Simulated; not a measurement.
## Stability of a relaxed cell of La₃H₂

Atoms and cell were relaxed at zero pressure (-35.3 % in volume from the start). The relaxed cell:

```
H La
1.0
     1.54305    3.27209    5.63571
     1.54305   -3.27209    5.63571
     5.46745    0.00000   -5.24038
H La
4 6
Direct
  0.42554 0.14548 0.37493
  0.85452 0.57446 0.12507
  0.57446 0.85452 0.62507
  0.14548 0.42554 0.87493
  0.50000 0.50000 0.50000
  0.50000 0.50000 0.00000
  0.81436 0.82077 0.45108
  0.17923 0.18564 0.04892
  0.18564 0.17923 0.54892
  0.82077 0.81436 0.95108
```

Space group C2/c (No. 15); conventional cell a = 11.686 Å, b = 6.544 Å, c = 7.573 Å, α = 90.00°, β = 118.47°, γ = 90.00°.

Method: r2SCAN, PAW datasets, plane waves to 500 eV, 3×3×4 Γ-centred mesh, fermi-dirac occupations of width 0.100 eV. Spin: none; no U, no spin-orbit coupling.

Question: Where does it lie against the elements?

Answer: -0.305 eV an atom at 0 K against the elements' lowest computed crystals and the free molecules of gases, with no empirical correction.

Question: Does it lie on the convex hull?

Answer: Among the phases that we computed and relaxed alike, the lowest mixture with other formulas is 40 % La + 60 % LaH2 (shares of atoms). The cell lies 138 meV an atom above it, so it would gain by splitting into them.

The start was: a known structure type with other elements put in, at an estimated volume. An invented cell need not be a known compound.

Caveats: differences under 20 meV an atom lie within the error of meshes and cutoff; the k mesh is coarse if the cell is a metal; the relaxation keeps the start's symmetry, so a distorted cell may lie lower; zero-point energy is left out, some tens of meV an atom in hydrides, and rivals outside our set may lie lower.

Timing: the run behind this (10 atoms in its input) took 14 min (wall time) on 2 threads of Arm Neoverse V1, with a peak memory of 1.8 GiB. Command: `dft run input.yaml --threads 2 --pin off --max-ram 3584MiB --backend cpu --events-out ev --progress --plain --runs-dir out`. The host was shared with other jobs. The program was a development build.
